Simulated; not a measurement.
# Calculated As-75 nuclear quadrupole resonance for InAs under strain

Cell: an entry of the Crystallography Open Database (COD), relaxed with PBE at fixed cell and then changed (z stretched by 2 %, ions relaxed).

```yaml
crystal:
  lattice:
    - [0.00000, 3.02900, 3.08958]
    - [3.02900, 0.00000, 3.08958]
    - [3.02900, 3.02900, 0.00000]
  atoms:
    - { symbol: In, position: [0.00000, 0.00000, 0.00000] }
    - { symbol: As, position: [0.25000, 0.25000, 0.25000] }
```

Sites (sets of like atoms) are named by element and the number of their first atom in this list.

Level of theory: DFT, PBE, plane waves and PAW, scalar-relativistic, 420 eV cutoff, Γ-centred 13×13×13 k-points, Fermi–Dirac smearing 0.05 eV.

As-75: I = 3/2, Q = 311.0 mb (year-2017 value). Static lattice, zero field.

Q: At which frequencies do the As-75 NQR lines lie?

A: For I = 3/2 there is one line, ν = (|C_Q|/2)(1 + η²/3)^½.

```tsv
site	atoms	V_zz (10²¹ V/m²)	C_Q (MHz)	η	line frequencies (MHz)
As	2	0.49	3.69	0.00	1.85
```

An axis of threefold or higher order runs through As, so V_zz lies along it and η is zero.

With no gap above 0.1 eV, as in a metal, the gradients can converge slowly in k. Without spin–orbit coupling (the program notes it for In) the gradients can shift by some per cent, and by up to a factor of two, as the program warns. Semilocal functionals make gaps too small and can close them, so the real compound need not be a metal.

The run behind this (2 atoms in its input) took 18 s of wall time on one thread of Intel Xeon Platinum 8488C (Sapphire Rapids), with a peak memory of 0.6 GiB. Launch command: `dft run input.yaml --threads 1 --pin off --max-ram 3072MiB --backend cpu --events-out ev --progress --plain --runs-dir out`. The host was shared with other jobs. The program was a development build.
